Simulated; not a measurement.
# A sheet of Ta₂S₂N under strain

A free-standing layer, 5 atoms in a cell of 3.283 × 3.283 Å at 120° (terminated MXene, fcc type), 5.46 Å between its outer nuclei, built from a prototype, its stability not tested in these runs. The program: PBE+D3(BJ), PAW, 420 eV, 12×12×1 mesh. It is strained by x per cent equally along both axes, atoms relaxed; y is the tensile stress along x per length. The small cell can't ripple, as a free sheet would under compression.

```tsv
x (%)	y (N/m)	vacuum level over E_F (eV)
-4.0	-11.75	4.87
-2.0	-5.90	4.94
0.0	0.00	5.05
2.0	4.91	5.15
4.0	8.96	5.29
7.0	?	?
```

Task: Fit y = c1 x + c2 x² to the other rows, give the stiffness, and predict the missing row.

Result: Least squares on the rows shown. y = 2.611 x − 0.08934 x². The stiffness C11 + C12 is 100 c1 = 261 N/m, and the parabola would peak at x = 15 %, far outside the rows, so that is no strength. With a term in x³ added, the coefficient of x becomes 2.740, 5 % more, which shows how far this figure hangs on the form. At x = 7.0 the fit asked for gives 13.90 N/m. The run gave 14.15 N/m, so the fit is 0.25 N/m too low, within twice the rms miss on the fitted rows (0.18 N/m). The form still works here, 38 % of the fitted range beyond its end.

In the withheld run the vacuum level lies 5.51 eV over E_F. The cell has an odd number of electrons and ran without spin polarisation, so a magnetic or disproportionated state may lie lower. Spin–orbit coupling is left out, which can shift energies with elements as heavy as these.

Wall time of the runs with 5 atoms in the input, where recorded: PBE+D3(BJ) relaxation (5 runs), 73 to 99 s each; PBE+D3(BJ) cell relaxation, 92 s. They ran on one thread (processor not recorded). Each time covers all that its run computed. The program was a development build.
